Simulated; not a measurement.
This log comes from an electronic-structure code, run on InGa3N4 as one 8-atom ordering (P-4m2) on the zincblende lattice. The cell was relaxed beforehand with r2SCAN.

The cell given to it:
```cif
data_structure
_symmetry_space_group_name_H-M 'P 1'
_symmetry_Int_Tables_number 1
_cell_length_a 3.2577
_cell_length_b 3.2577
_cell_length_c 9.3006
_cell_angle_alpha 90.000
_cell_angle_beta 90.000
_cell_angle_gamma 90.000
_cell_volume 98.70
loop_
_atom_site_label
_atom_site_type_symbol
_atom_site_fract_x
_atom_site_fract_y
_atom_site_fract_z
_atom_site_occupancy
Ga1 Ga 0.00000 0.00000 0.76452 1
N1 N 0.00000 0.50000 0.88237 1
Ga2 Ga 0.50000 0.50000 0.00000 1
N2 N 0.50000 0.00000 0.11763 1
Ga3 Ga 0.00000 0.00000 0.23548 1
N3 N 0.00000 0.50000 0.35204 1
In1 In 0.50000 0.50000 0.50000 1
N4 N 0.50000 0.00000 0.64796 1
```

What the program printed (shortened):
```
Crystal: 8 atoms, lattice volume = 98.702 Å³
Basis set: ecut = 500 eV, 2509 PW (Γ)
Bands: 44, of which v1, the nominal top of the filled ones, is band 36 counted from 1 (35 counted from 0)
Symmetry: 8 space group operations
k-points: 32 of 72 (irreducible under 2 space group operations, time reversal used)
SCF converged after 11 iterations
Free energy (F): -18525.621663 eV
Fermi energy:    9.575109 eV
--- Band table (eV; the first three rows and the last of 32) ---
  k-point 0: bands = […, 7.8168, 8.2919, 8.2919, 9.3639, 9.5751, 9.5751, 10.8155, 13.2503, 14.0242, 14.1956, …]
  k-point 1: bands = […, 7.8500, 7.9061, 8.8952, 8.8952, 9.2874, 9.2874, 12.1137, 12.6999, 13.6447, 14.0127, …]
  k-point 2: bands = […, 7.9304, 7.9326, 8.2198, 8.3971, 9.0814, 9.5007, 12.1506, 14.0819, 14.3881, 14.6975, …]
  k-point 31: bands = […, 6.3121, 6.4366, 6.4640, 6.4640, 6.5224, 6.6706, 14.0495, 14.0495, 14.5946, 14.5946, …]
--- Dielectric response (ions clamped): 3 representative field directions + reference, inside a basis on a mesh of 1176 k-points ---
  ε∞ (high-frequency dielectric tensor):
        6.194108     0.000000     0.000000
        0.000000     6.194108     0.000000
        0.000000     0.000000     6.212815
  Born effective charges Z* (e; rows j = field, columns β = displacement):
    site 0:
         2.84502    0.00000    0.00000
         0.00000    2.66685    0.00000
         0.00000    0.00000    2.69191
    site 1:
        -2.76522    0.00000    0.00000
         0.00000   -2.76362    0.00000
         0.00000    0.00000   -2.79130
    site 2:
         2.72464    0.00000    0.00000
         0.00000    2.72464    0.00000
         0.00000    0.00000    2.81813
    site 3:
        -2.76362    0.00000    0.00000
         0.00000   -2.76522    0.00000
         0.00000    0.00000   -2.79130
    site 4:
         2.66685    0.00000    0.00000
         0.00000    2.84502    0.00000
         0.00000    0.00000    2.69191
    site 5:
        -2.57200    0.00000    0.00000
         0.00000   -2.92900    0.00000
         0.00000    0.00000   -2.67987
    site 6:
         2.79333    0.00000    0.00000
         0.00000    2.79333    0.00000
         0.00000    0.00000    2.74039
    site 7:
        -2.92900    0.00000    0.00000
         0.00000   -2.57200    0.00000
         0.00000    0.00000   -2.67987
  ε∞ is read to err by 4.3e-2, Z* by 2.7e-2 e
```

Problem. What input produced it? Give the YAML.

Solution.
```yaml
crystal:
  # lattice and atoms as above
kpoints:
  mp_grid: { grid: [6, 6, 2] }
hamiltonian:
  xc: r2scan
scf:
  occupations: { method: fixed }
dielectric: {}
```
The cutoff of 500 eV is the one that these potentials recommend for a meta-GGA. There is no exchange loop, so no exact exchange. A response with clamped ions alone is the dielectric block. Close relatives of this functional can't be ruled out from these lines alone. This is the file that was run, less any keys that only write grids; thresholds and some counts can't be read off the log exactly.

Command: `dft run input.yaml --threads 4 --pin off --max-ram 6451MiB --backend cpu --events-out ev --progress --plain --runs-dir out`. Wall time 2.4 min on 4 threads of Arm Neoverse V1, on a shared host, load about 0.5 per core; peak host memory 1.8 GiB.

Values at 0 K without nuclear motion; spin polarisation is off, and the phase may be a hypothetical one.

Spin-orbit coupling is left out, which matters wherever the heavy atoms make up the band edges.
